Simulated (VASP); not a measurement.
# Settings for ZrB₂: surface energy

ZrB₂, slab, 15 atoms in the cell. LDA; PAW potentials Zr_sv, B (LDA set). VASP 6.6.1.

Wanted: surface energy within 0.02 J/m²; top spacing change within 0.8 % of the bulk spacing; face levels within 0.05 eV.

Crystal: ZrB2, P6/mmm; Vacuum (Å): 12; k-point spacing in the plane (1/Å): 0.25; Face: (1 0 0).

Face levels: vacuum level at each face, counted from the Fermi level.

The series start from free planes on each face: 2; EDIFFG: -0.02; SCF threshold EDIFF (eV): 1e-7; ionic algorithm: IBRION 2; LREAL: .FALSE.; Cutoff ENCUT (eV): 420; atomic planes: 12. Each series keeps the choices made before it, and each single choice may use up half of a tolerance. Times cover all steps of a run.

## Free planes on each face

| Free planes on each face | Surface energy (J/m²) | Top spacing change (% of the bulk spacing) | Face levels, largest deviation (eV) |
|---|---|---|---|
| 1 | 4.734 | -16.55 | 0.198 |
| 2 | 4.613 | -27.40 | 0.012 |
| 3 | 4.608 | -28.21 | 0.001 |
| all (reference) | 4.608 | -28.12 | 0.000 |

Chosen: 3, the loosest value from which every tighter one stays within half of the tolerance.

## EDIFFG

| EDIFFG | Surface energy (J/m²) | Top spacing change (% of the bulk spacing) | Face levels, largest deviation (eV) |
|---|---|---|---|
| -0.1 | 4.610 | -28.14 | 0.007 |
| -0.05 | 4.609 | -28.50 | 0.006 |
| -0.02 | 4.608 | -28.21 | 0.000 |
| -0.005 (reference) | 4.608 | -28.18 | 0.000 |

Chosen: -0.1.

## SCF threshold EDIFF (eV)

| SCF threshold EDIFF (eV) | Surface energy (J/m²) | Top spacing change (% of the bulk spacing) | Face levels, largest deviation (eV) | Time (s) |
|---|---|---|---|---|
| 0.0001 | 4.610 | -28.15 | 0.070 | 124 |
| 1e-5 | 4.610 | -28.16 | 0.017 | 150 |
| 1e-6 | 4.610 | -28.15 | 0.010 | 178 |
| 1e-7 (reference) | 4.610 | -28.14 | 0.000 | 388 |

Chosen: 1e-5.

## Ionic algorithm

| Ionic algorithm | Surface energy (J/m²) | Top spacing change (% of the bulk spacing) | Face levels, largest deviation (eV) | Time (s) |
|---|---|---|---|---|
| IBRION 2 | 4.610 | -28.16 | 0.000 | 150 |
| IBRION 1 | 4.609 | -28.11 | 0.036 | 131 |
| IBRION 1, MAXMIX 40 | 4.609 | -28.09 | 0.013 | 134 |
| IBRION 2, POTIM 0.2 | 4.609 | -28.97 | 0.006 | 180 |
| IBRION 3 | 4.609 | -28.42 | 0.013 | 260 |

Chosen: IBRION 2; no other choice that stays within half of the tolerance saves 30 % of the time.

## LREAL

| LREAL | Surface energy (J/m²) | Top spacing change (% of the bulk spacing) | Face levels, largest deviation (eV) | Time (s) |
|---|---|---|---|---|
| .FALSE. | 4.610 | -28.16 | 0.000 | 150 |
| Auto | 4.610 | -28.16 | 0.000 | 201 |

Chosen: .FALSE..

## Cutoff ENCUT (eV)

| Cutoff ENCUT (eV) | Surface energy (J/m²) | Top spacing change (% of the bulk spacing) | Face levels, largest deviation (eV) | Time (s) |
|---|---|---|---|---|
| 320 | 4.607 | -28.13 | 0.002 | 112 |
| 370 | 4.610 | -28.15 | 0.000 | 147 |
| 420 | 4.610 | -28.16 | 0.000 | 150 |
| 480 (reference) | 4.610 | -28.17 | 0.000 | 204 |

Chosen: 320.

## Atomic planes

| Atomic planes | Surface energy (J/m²) | Top spacing change (% of the bulk spacing) | Face levels, largest deviation (eV) | Time (s) |
|---|---|---|---|---|
| 9 | 4.614 | -28.70 | 0.011 | 60 |
| 12 | 4.607 | -28.13 | 0.010 | 112 |
| 15 | 4.600 | -27.56 | 0.021 | 166 |
| 18 (reference) | 4.602 | -27.52 | 0.000 | 233 |

Chosen: 15.

## All choices together

| Input | Surface energy (J/m²) | Top spacing change (% of the bulk spacing) | Face levels, largest deviation (eV) | Time (s) |
|---|---|---|---|---|
| program defaults, 7 A of vacuum, k spacing 0.5 1/A (naive) | 4.540 | -27.89 | 0.152 | 24 |
| chosen settings | 4.600 | -27.56 | 0.050 | 166 |
| reference settings throughout | 4.602 | -27.54 | 0.000 | 894 |

The tolerance is met.

Values of the reference run: Face levels: 5.559, 5.559 eV.

## The input

INCAR.step1:
```
SYSTEM = ZrB2
PREC = Accurate
ENCUT = 320
EDIFF = 1E-5
ISMEAR = 1
SIGMA = 0.1
LREAL = .False.
LASPH = .True.
ALGO = Normal
NELM = 120
LWAVE = .False.
LCHARG = .False.
GGA = CA
KPAR = 4
```

INCAR.step3, as INCAR.step1 but for:
```
+ LVHAR = .True.
+ LVACPOTAV = .True.
+ LDIPOL = .True.
+ IDIPOL = 3
+ DIPOL = 0.5 0.5 0.5
+ AMIN = 0.01
+ IBRION = 2
+ NSW = 80
+ EDIFFG = -0.1
+ ISIF = 2
```

KPOINTS.step1:
```
Automatic mesh
0
Gamma
  9 8 20
  0 0 0
```

KPOINTS.step2:
```
Automatic mesh
0
Gamma
  9 8 1
  0 0 0
```

POSCAR.step1:
```
ZrB2
1.0
    3.1337892496      0.0000000000      0.0000000000
    0.0000000000      3.4937847171      0.0000000000
    1.5668946248      0.0000000000      2.7139411002
Zr B
1 2
Direct
    0.0000000000      0.0000000000      0.0000000000
    0.6666666700      0.5000000000      0.6666666700
    0.3333333300      0.5000000000      0.3333333300
```

POSCAR.step2:
```
ZrB2
1.0
    3.1337892496      0.0000000000      0.0000000000
    0.0000000000      3.4937847171      0.0000000000
    0.0000000000      0.0000000000     24.6650584479
Zr B
5 10
Direct
    0.2500000000      0.0000000000      0.2799363739
    0.7500000000      0.0000000000      0.3899681869
    0.2500000000      0.0000000000      0.5000000000
    0.7500000000      0.0000000000      0.6100318131
    0.2500000000      0.0000000000      0.7200636261
    0.7500000050      0.5000000000      0.2432591033
    0.7499999950      0.5000000000      0.3166136445
    0.2500000050      0.5000000000      0.3532909163
    0.2499999950      0.5000000000      0.4266454576
    0.7500000050      0.5000000000      0.4633227294
    0.7499999950      0.5000000000      0.5366772706
    0.2500000050      0.5000000000      0.5733545424
    0.2499999950      0.5000000000      0.6467090837
    0.7500000050      0.5000000000      0.6833863555
    0.7499999950      0.5000000000      0.7567408967
```

POSCAR.step3:
```
ZrB2
1.0
    3.1337892496      0.0000000000      0.0000000000
    0.0000000000      3.4937847171      0.0000000000
    0.0000000000      0.0000000000     24.6650584479
Zr B
5 10
Selective dynamics
Direct
    0.2500000000      0.0000000000      0.2799363739  T T T
    0.7500000000      0.0000000000      0.3899681869  F F F
    0.2500000000      0.0000000000      0.5000000000  F F F
    0.7500000000      0.0000000000      0.6100318131  F F F
    0.2500000000      0.0000000000      0.7200636261  T T T
    0.7500000050      0.5000000000      0.2432591033  T T T
    0.7499999950      0.5000000000      0.3166136445  T T T
    0.2500000050      0.5000000000      0.3532909163  F F F
    0.2499999950      0.5000000000      0.4266454576  F F F
    0.7500000050      0.5000000000      0.4633227294  F F F
    0.7499999950      0.5000000000      0.5366772706  F F F
    0.2500000050      0.5000000000      0.5733545424  F F F
    0.2499999950      0.5000000000      0.6467090837  F F F
    0.7500000050      0.5000000000      0.6833863555  T T T
    0.7499999950      0.5000000000      0.7567408967  T T T
```

Commands (each step's output is kept before the next begins):
```
cat potpaw_LDA.64/Zr_sv/POTCAR potpaw_LDA.64/B/POTCAR > POTCAR
cp INCAR.step1 INCAR
cp KPOINTS.step1 KPOINTS
cp POSCAR.step1 POSCAR
mpirun -np 4 vasp_std > vasp.out
rm WAVECAR CHG
cp KPOINTS.step2 KPOINTS
cp POSCAR.step2 POSCAR
mpirun -np 4 vasp_std > vasp.out
rm WAVECAR CHG
cp INCAR.step3 INCAR
cp POSCAR.step3 POSCAR
mpirun -np 4 vasp_std > vasp.out
```

The chosen input took VASP 6.6.1 166 s on 4 cores (Intel Xeon 6975P-C (Granite Rapids)), a shared host.

## An input that fails: tetrahedron smearing with too few k points

VASP's message: IBZKPT: tetrahedron method fails for NKPT<4. NKPT = 1.

k mesh: 9 × 8 × 1 becomes 1 × 1 × 1.

Changes against the starting input:
```
(step 2)
- KPAR = 4
(step 3)
- ISMEAR = 1
- KPAR = 4
- NSW = 80
+ ISMEAR = -5
+ NSW = 30
```
